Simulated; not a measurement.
## Band topology of SrHfO3 with spin–orbit coupling (computed with an electronic-structure code)

Space group Pm-3m (No. 221), 5 atoms in the cell of the first input below: a = 4.069 Å, b = 4.069 Å, c = 4.069 Å, α = 90.00°, β = 90.00°, γ = 90.00°.

The volume is a measured one, shape and positions are a prototype's, taken without relaxation (pressure 4.9 GPa with this functional, without spin–orbit coupling). Functional: PBEsol.

Input:

```yaml
crystal:
  lattice:
    - [4.0690007951, 0.0, 0.0]
    - [0.0, 4.0690007951, 0.0]
    - [0.0, 0.0, 4.0690007951]
  atoms:
    - { symbol: Sr, position: [0.0, 0.0, 0.0] }
    - { symbol: Hf, position: [0.5, 0.5, 0.5] }
    - { symbol: O, position: [0.0, 0.5, 0.5] }
    - { symbol: O, position: [0.5, 0.5, 0.0] }
    - { symbol: O, position: [0.5, 0.0, 0.5] }
basis:
  ecutwfc: 420
  ecutrho_ratio: 4
kpoints:
  mp_grid: { grid: [6, 6, 6] }
hamiltonian:
  xc: pbesol
scf:
  occupations: { method: gaussian, width: 0.05 }
output:
  forces: true
  stress: true
  eigenvalues: true
  populations: true
  topological_invariants: true
magnetization:
  noncollinear: true
  spin_orbit: true
```

```bash
dft run input.yaml --threads 8 --pin off --max-ram 15360MiB --backend cpu --events-out ev --progress --plain --runs-dir out
```

Time: 32 s on 8 threads of Arm Neoverse V1, with other jobs on the host, peak memory 0.8 GiB.

Without spin–orbit coupling the gap on a 8×8×8 mesh is 3.77 eV. With it, in a separate run (self-consistent on 6×6×6, bands on 8×8×8), a gap of 3.68 eV parts the filled from the empty bands (a gap on a mesh is an upper bound, as the edges may lie between its points). The indices are those of the lowest 54 bands, and their direct separation from the next band is open.

Odd-parity bands among them at the eight time-reversal-invariant momenta (inversion centre at 0.000 0.000 0.000):

```csv
k,odd bands
0.0 0.0 0.0,44
0.0 0.0 0.5,18
0.0 0.5 0.0,18
0.0 0.5 0.5,36
0.5 0.0 0.0,18
0.5 0.0 0.5,36
0.5 0.5 0.0,36
0.5 0.5 0.5,26
```

Task: What are the Z2 indices by the rule of Fu and Kane?

Result: Each Kramers pair counts once, so δ = (−1)^(odd bands / 2): +, −, −, +, −, +, +, −. The product of all eight gives ν0, the products over the planes k_i = 1/2 the weak indices: (0;000). The Wilson-loop planes give (0;000).

Task: The cell is scaled in volume by 0.96 and 1.05 with the atoms carried along. Do the indices change?

Result: No.

```
volume ratio  pressure with spin–orbit coupling (GPa)  smallest direct separation sampled (eV)            at k  separation       Z2
        0.96                                     13.2                                    3.647  0.00 0.00 0.00        open  (0;000)
        1.00                                      4.7                                    3.696  0.00 0.00 0.00        open  (0;000)
        1.05                                     -3.7                                    3.719  0.00 0.00 0.00        open  (0;000)
```

Caveats: Kohn–Sham gaps are too small; Z2 indices don't see topology that rests on crystal symmetry, and an even number of inversions cancels; the cell shown stands at 4.7 GPa, so it isn't this functional's equilibrium.

SrHfO3 comes out as a topologically trivial, wide-gap insulator at all three volumes, with parity products and Wilson loops in agreement. The negative δ values are no sign of band inversion: they follow from the Bloch phases of filled orbitals centred away from the inversion centre, and they cancel in every index.

The chemistry is that of a d0 perovskite, with a valence edge mainly of O 2p and a conduction edge of empty Hf 5d t2g states. Spin–orbit coupling splits the t2g manifold and lowers its bottom, which probably accounts for most of the reduction from 3.77 to 3.68 eV. This is far too little to exchange the band edges.

The direct separation at Γ grows steadily with volume, but only weakly. This suggests that band narrowing on expansion slightly outweighs the weaker Madelung splitting between anion and cation levels. Uniform strain in this range therefore offers no route to inversion, while the octahedral tilts of the room-temperature phase remain untested.
